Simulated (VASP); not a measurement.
Wanted: the native input for a VASP 6.6.1 run.

```yaml
Task: single point
Functional: r2SCAN
Dispersion: rVV10
Potentials_or_basis: VASP PAW PBE potentials, release 64 (Ag)
Cutoff: 520 eV
k_mesh: 15 × 15 × 1
Occupations: methfessel-paxton, width 0.1 eV
Spin: no spin polarisation
Dipole_correction: yes
Further_INCAR_settings: ALGO = Normal; EDIFF = 1e-06; NBANDS = 30
```

Ag, a slab with vacuum:

```
Ag
1.0
     2.92394    0.00000    0.00000
    -1.46197    2.53221    0.00000
     0.00000    0.00000   28.93218
Ag
4
Direct
  0.66667 0.33333 0.53331
  0.33333 0.66667 0.61485
  0.00000 0.00000 0.69511
  0.66667 0.33333 0.77544
```

The cell was built by a generator and needn't be a form met in nature.

These files were run (other wordings do the same):

POSCAR

```
Ag
1.0
    2.9239437779      0.0000000000      0.0000000000
   -1.4619718890      2.5322095909      0.0000000000
    0.0000000000      0.0000000000     28.9321819660
Ag
4
Direct
    0.6666666667      0.3333333333      0.5333120565
    0.3333333333      0.6666666667      0.6148450014
    0.0000000000      1.0000000000      0.6951106968
    0.6666666667      0.3333333333      0.7754365431
```

INCAR.step1

```
PREC = Accurate ; ENCUT = 520
ISMEAR = 1 ; SIGMA = 0.1
LREAL = False ; LASPH = True
NELM = 100 ; LDIPOL = True
IDIPOL = 3 ; DIPOL = 0.5 0.5 0.655
NBANDS = 30 ; GGA = PE
ALGO = Normal ; EDIFF = 1E-4
LWAVE = True ; LCHARG = False
```

INCAR.step2

```
PREC = Accurate ; ENCUT = 520
EDIFF = 1E-6 ; ISMEAR = 1
SIGMA = 0.1 ; LREAL = False
LASPH = True ; NELM = 100
ALGO = Normal ; ISIF = 2
LWAVE = False ; LCHARG = False
LDIPOL = True ; IDIPOL = 3
DIPOL = 0.5 0.5 0.655 ; METAGGA = R2SCAN
LMIXTAU = True ; LUSE_VDW = True
IVDW_NL = 2 ; BPARAM = 11.95
CPARAM = 0.0093 ; NBANDS = 30
ISTART = 1
```

KPOINTS

```
regular mesh
0
Gamma
  15 15 1
```

Potentials or basis: VASP PAW PBE potentials, release 64 (Ag).

Launch:

```sh
$ cat potpaw_PBE.64/Ag/POTCAR > POTCAR
$ cp INCAR.step1 INCAR
$ mpirun -np 1 vasp_std > vasp.out
$ cp INCAR.step2 INCAR
$ mpirun -np 1 vasp_std > vasp.out
```

It gave:

```yaml
Largest_force: 0.173 eV/Å
Band_gap_on_the_k_mesh: none (metal or under the smearing width)
```

Caveat: the PAW data sets were made with another functional, which shifts forces and pressure a little.

It took 13 min on 1 thread of AMD EPYC 9R45 96-Core Processor (Zen 5), on a shared host, peak memory 0.85 GiB.
